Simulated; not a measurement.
```yaml
crystal:
  lattice:
    - [3.3059439247, 0.0, 0.0]
    - [0.0, 3.3059439247, 0.0]
    - [0.0, 0.0, 3.3059439247]
  atoms:
    - { symbol: Zr, position: [0.0, 0.0, 0.0] }
    - { symbol: Rh, position: [0.5, 0.5, 0.5] }
basis:
  ecutwfc: 420
  ecutrho_ratio: 4
kpoints:
  mp_grid: { grid: [10, 10, 10] }
hamiltonian:
  xc: pbe
scf:
  occupations: { method: gaussian, width: 0.05 }
output:
  forces: true
  stress: true
  eigenvalues: true
```

Task: What does this input ask for?

Result: It asks for a single-point calculation of ZrRh with PBE (scalar-relativistic), a cutoff of 420 eV (density cutoff 4 times that), a Γ-centred 10×10×10 mesh and Gaussian smearing of 0.05 eV, without spin polarisation. Forces, stress and eigenvalues are wanted.

Task: How large is the problem?

Result: 29 valence electrons, 739 plane waves at Γ, 48 symmetry operations and 56 irreducible k-points; it took 6 SCF iterations in all.

Launched as:
```sh
dft run input.yaml --threads 2 --pin off --max-ram 2662MiB --backend cpu --events-out ev --progress --plain --runs-dir out
```

Task: About how long does the run take on 2 threads of Arm Neoverse V2, on a shared host, and how much memory does it need?

Result: About 1 s, with a peak of 0.33 GiB.

The start was a prototype's sites filled with these elements; the Crystallography Open Database holds the compound in this structure.
